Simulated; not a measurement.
Method: DFT PBE, scalar-relativistic, plane waves, PAW. Settings: cutoff 420 eV, Γ-centred meshes spaced at most about 0.3 Å⁻¹ (2π included), Gaussian smearing. No spin polarisation in the final relaxations.

Temperature and zero-point effects are left out. All come from trial cells, and lower structures may exist. These are two-dimensional sheets: the third axis spans vacuum and isn't periodic.

Question: These unrelaxed guesses for BeF₂ are each relaxed within their symmetry. Order them by the energy at which they end, lowest first.
1.

```xyz
3
Lattice="2.3975 0.0000 0.0000 -1.1988 2.0763 0.0000 0.0000 0.0000 16.0000" Properties=species:S:1:pos:R:3 pbc="T T F"
Be    0.0000    0.0000    8.0000
F     0.0000    1.3842    7.0337
F     1.1988    0.6921    8.9663
```

2.

```xyz
3
Lattice="2.3076 0.0000 0.0000 -1.1538 1.9985 0.0000 0.0000 0.0000 17.0000" Properties=species:S:1:pos:R:3 pbc="T T F"
Be    0.0000    0.0000    8.5000
F     0.0000    0.0000    7.0215
F     0.0000    0.0000    9.9785
```

Answer: 1 (ends in p-3m1, 0 meV/atom), 2 (ends in p6/mmm, 0.35 eV/atom).

No dispersion correction is applied, so the spacing and binding between layers, chains or molecules are poorly described (p6/mmm), and this can change margins and order among such cells. Cells relaxed within their symmetry can be saddle points. Some types were kept out of the candidates beforehand, so the set may lack a known form.

Timing: of two of the runs behind this (PBE cell relaxation; inputs of 3 atoms), the shorter took 15 s of wall time and the longer 28 s, on one thread of Intel Xeon Platinum 8259CL (Skylake/Cascade Lake). Launch command: `dft run input.yaml --threads 1 --pin off --max-ram 2048MiB --backend cpu --events-out ev --progress --plain --runs-dir out`. The hosts were shared with other jobs. The program was a development build.
